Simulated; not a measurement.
# Formation energy of ThSb2 in the UAs2-type structure

Computed with an electronic-structure code (plane waves, PAW, 420 eV cutoff): PBE, scalar-relativistic, no spin polarisation, 6×6×4 k-mesh, Gaussian smearing of 0.05 eV. The datasets are the program's generated set soft_2.

The start was a prototype's sites filled with these elements; the Crystallography Open Database holds the compound in this structure.

Symmetry: P4/nmm, No. 129, tetragonal system. Conventional cell: a = 4.423 Å, b = 4.423 Å, c = 9.150 Å, α = 90.00°, β = 90.00°, γ = 90.00°. Th (site symmetry 4mm) is surrounded by 9 Sb at 3.23 to 3.36 Å. Around Sb (site symmetry 4mm) lie 5 Th at 3.23 to 3.28 Å. Around Sb (site symmetry -4m2) lie 4 Sb at 3.13 Å and 4 Th at 3.36 Å. (Neighbours are counted to 15 % beyond the shortest distance.)

The elements were computed in their standard states with the same datasets, cutoff and functional (metals past bismuth relaxed, though not below 94.5 % of their measured volumes, the rest of the way estimated from pressure and bulk modulus). Absolute energies hang on the potentials; compare differences alone.

Energy of the relaxed cell (6 atoms, smearing extrapolated to zero): -52409.904 eV. Elements, in eV/atom: Th -13233.677, Sb -6484.489.

**Question.** What is the formation energy?

**Answer.** [-52409.904 − (2 × -13233.677 + 4 × -6484.489)] / 6 = -0.77 eV/atom, or -74 kJ per mole of atoms.

The value is for 0 K, without zero-point energy. A negative value shows stability against the elements alone, not against other compounds or structures.

No spin–orbit coupling, a notable omission for heavy elements.

Wall time of the runs with 6 atoms in the input, where recorded: PBE fixed-volume relaxation (7 runs), 11 to 22 s each; PBE single point, 34 s. They ran on 4 threads of Arm Neoverse V1. Launch command: `dft run input.yaml --threads 4 --pin off --max-ram 8192MiB --backend cpu --events-out ev --progress --plain --runs-dir out`. This isn't a like-for-like benchmark. The hosts were shared, and the program was a development build.
